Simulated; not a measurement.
## Sc₅S: a bulk modulus from differences

The cell was found from a proposed guess, not taken from experiment.

Method: DFT PBE, scalar-relativistic, plane waves, PAW. The final run on the 6-atom cell used 420 eV, a Γ-centred 12×12×4 mesh, 0.10 eV smearing and no spin polarisation.

```cif
data_structure
_symmetry_space_group_name_H-M 'P 1'
_symmetry_Int_Tables_number 1
_cell_length_a 3.4080
_cell_length_b 3.4080
_cell_length_c 13.7790
_cell_angle_alpha 90.000
_cell_angle_beta 90.000
_cell_angle_gamma 120.000
_cell_volume 138.60
loop_
_atom_site_label
_atom_site_type_symbol
_atom_site_fract_x
_atom_site_fract_y
_atom_site_fract_z
_atom_site_occupancy
Sc1 Sc 0.66667 0.33333 0.88284 1
Sc2 Sc 0.33333 0.66667 0.11716 1
Sc3 Sc 0.33333 0.66667 0.68974 1
Sc4 Sc 0.66667 0.33333 0.31026 1
Sc5 Sc 0.00000 0.00000 0.50000 1
S1 S 0.00000 0.00000 0.00000 1
```

The cell was set to several volumes, with shape and atoms relaxed at each where symmetry leaves them free. Pressure is positive in compression, and energies count from the lowest row. No row has a gap on its mesh.

| row | V (Å³/atom) | P (GPa) | ΔE (meV/atom) |
| --- | --- | --- | --- |
| 1 | 20.327 | 9.30 | 73.4 |
| 2 | 21.020 | ? | ? |
| 3 | 21.713 | 4.07 | 16.8 |
| 4 | 22.406 | 1.91 | 4.0 |
| 5 | 23.099 | 0.01 | 0.0 |
| 6 | 23.792 | -1.65 | 3.7 |
| 7 | 24.485 | -3.11 | 14.1 |
| 8 | 25.409 | -4.76 | 37.1 |

Question: Find B = −V·ΔP/ΔV from rows 4 and 6 and from rows 1 and 3, and from the two its slope B′ and its value B0 at zero pressure.

Answer: Rows 4 and 6 give −(22.406 + 23.792)/2 × (-1.65 − (1.91))/(23.792 − 22.406) = 59.3 GPa at a mean pressure of 0.13 GPa. Rows 1 and 3 give −(20.327 + 21.713)/2 × (4.07 − (9.30))/(21.713 − 20.327) = 79.3 GPa at a mean pressure of 6.69 GPa. So B′ = (79.3 − 59.3)/(6.69 − (0.13)) = 3.05 and B0 = 59.3 − 3.05 × (0.13) = 58.9 GPa. A third-order Birch–Murnaghan fit to all the energies gives B0 = 59.0 GPa and B′ = 3.3.

Question: Estimate the pressure and energy of row 2.

Answer: From row 5, V0 = 23.099 × (1 + (0.01)/58.9) = 23.103 Å³/atom. Murnaghan's form P = (B0/B′)·[(V0/V)^B′ − 1] gives (58.9/3.05) × [(23.103/21.020)^3.05 − 1] = 6.45 GPa; the computed pressure is 6.52 GPa, so the estimate is off by -0.07 GPa. The work of compression from row 3, with the mean of the two pressures, gives ΔE = 16.8 + (6.45 + 4.07)/2 × (21.713 − 21.020)/160.2 × 1000 = 39.6 meV/atom (1 eV/Å³ = 160.2 GPa); the computed value is 39.4 meV/atom.

All volumes keep the k mesh of the relaxed cell. A later test with randomly moved atoms came back to the same energy, though modes that don't fit the test's cell weren't probed.

Wall times with 6 atoms in the input, where recorded: PBE cell relaxation (2 runs), 17 to 76 s each; PBE fixed-volume relaxation (7 runs), 68 to 82 s each. They ran on one thread of Intel Xeon Platinum 8488C (Sapphire Rapids). Launch command: `dft run input.yaml --threads 1 --pin off --max-ram 2560MiB --backend cpu --events-out ev --progress --plain --runs-dir out`. This isn't a like-for-like benchmark. The hosts were shared with other jobs. The program was a development build.
